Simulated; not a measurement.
Reactions of C$_{3}$H$_{6}$O$_{2}$Si (`C=C(O)[SiH2]C=O`).

Computed with an electronic-structure code on PBE0-D4/def2-TZVP structures; ΔE is electronic, products minus reactants. CCSD(T)/CBS adds triple-zeta CCSD(T) − MP2 to the extrapolated MP2 energy (def2 sets, frozen cores). This one scheme is used for every species. Functionals use def2-TZVPP. B3LYP here is the variant with VWN-RPA as its local correlation; programs differ in this. For Br, Ga outer-core shells are correlated without core-valence functions, which leaves a few kJ/mol of doubt a bond. Scalar relativity is left out up to krypton. Each species was taken in one conformer, which may not be the lowest.

```tsv
reaction	B3LYP-D4 (kJ/mol)	PBE-D4 (kJ/mol)	CCSD/CBS(def2) (kJ/mol)	PBE0-D4 (kJ/mol)	CCSD(T)/CBS(def2) (kJ/mol)
`C=C(O)[SiH2]C=O` + `CS[SiH2][SiH3]` → `O=C[SiH2][SiH2][SiH3]` + `C=C(O)SC`	65	52	72	58	68
`C=C(O)[SiH2]C=O` + H₂O → `C=C(O)[SiH2]O` + `C=O`	-110	-95	-112	-103	-109
`C=C(O)[SiH2]C=O` + `[NH2][Zn][OH]` → `O=C[SiH2][Zn][OH]` + `C=C(N)O`	-13	-22	-2	-25	-1
`C=C(O)[SiH2]C=O` → `C=COC(=O)[SiH3]`	-46	-46	-37	-45	-39
`C=C(O)[SiH2]C=O` + `O[SiH2]S` → `O=CS[SiH2]O` + `C=C(O)[SiH3]`	-30	-38	-19	-32	-25
`C=C(O)[SiH2]C=O` + `[NH2][GaH][Br]` → `[NH2][GaH][SiH2]C=O` + `C=C(O)Br`	163	142	173	157	168
`C=C(O)[SiH2]C=O` → `C=C1C[SiH](O)O1`	-282	-279	-307	-301	-305
`C=C(O)[SiH2]C=O` + H₂ → `C=C(O)[SiH3]` + `C=O`	-29	-23	-36	-30	-31
`C=C(O)[SiH2]C=O` + `N=C(N)O` → `N/C(O)=N\C=O` + `C=C(O)[SiH3]`	-82	-87	-69	-88	-72
`C=C(O)[SiH2]C=O` → `COC#CO[SiH3]`	114	129	112	119	117
```

Largest T1 diagnostic: 0.017, for `O=C[SiH2][Zn][OH]`.

Wall times of runs on species here (2 to 13 atoms): PBE-D4/def2-TZVPP single point (22 runs), 0.1 to 4 s each; B3LYP-D4/def2-TZVPP single point (22 runs), 0.1 to 8.5 s each; PBE0-D4/def2-TZVP relaxation (22 runs), 0.15 s to 2.9 min each; CCSD(T)/def2-TZVPP single point (20 runs), 0.1 s to 5.5 min each. They ran on 2 to 4 threads of various AMD EPYC and Arm Neoverse processors (where recorded). Some hosts were shared, and the program was a development build.
